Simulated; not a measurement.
System: FeF₂, 6 atoms in the cell.

```xyz
6
Lattice="4.7000 0.0000 0.0000 0.0000 4.7000 0.0000 0.0000 0.0000 3.3100" Properties=species:S:1:pos:R:3 pbc="T T T"
Fe    0.0000    0.0000    0.0000
Fe    2.3500    2.3500    1.6550
F     1.4100    1.4100    0.0000
F     3.2900    3.2900    0.0000
F     3.7600    0.9400    1.6550
F     0.9400    3.7600    1.6550
```

The calculation used PBE, plane waves, PAW datasets (generated soft set 1).

Cutoff 420 eV; k-mesh 4×4×6 Γ-centred; Fermi–Dirac smearing of 0.05 eV; starting moments Fe1 4, Fe2 -4 μB.

As given, the pressure is 2.59 GPa.

```csv
atom,Fx (eV/Å),Fy (eV/Å),Fz (eV/Å),moment (μB)
Fe1,0.000,0.000,0.000,3.30
Fe2,0.000,0.000,0.000,-3.30
F3,-0.042,-0.042,0.000,-0.01
F4,0.042,0.042,0.000,-0.01
F5,-0.042,0.042,0.000,0.01
F6,0.042,-0.042,0.000,0.01
```
Site moments are counted near each atom and needn't add up to the net moment.

Q: The cell is scaled to 98 % of its volume at fixed fractional coordinates. What happens?

A: The pressure increases by 2.32 GPa to 4.91 GPa, a clamped-ion bulk modulus of about 115 GPa at this volume, and the free energy changes by +5.7 meV/atom.

```csv
atom,Fx (eV/Å),Fy (eV/Å),Fz (eV/Å),moment (μB)
Fe1,0.000,0.000,0.000,3.29
Fe2,0.000,0.000,0.000,-3.29
F3,-0.032,-0.032,0.000,-0.01
F4,0.032,0.032,0.000,-0.01
F5,-0.032,0.032,0.000,0.01
F6,0.032,-0.032,0.000,0.01
```
Site moments are counted near each atom and needn't add up to the net moment.

The stress includes the program's correction for the finite plane-wave basis.

The k-mesh is coarse, so these values belong to this mesh and can lie far from the converged ones. One magnetic order was tried; another may lie lower.
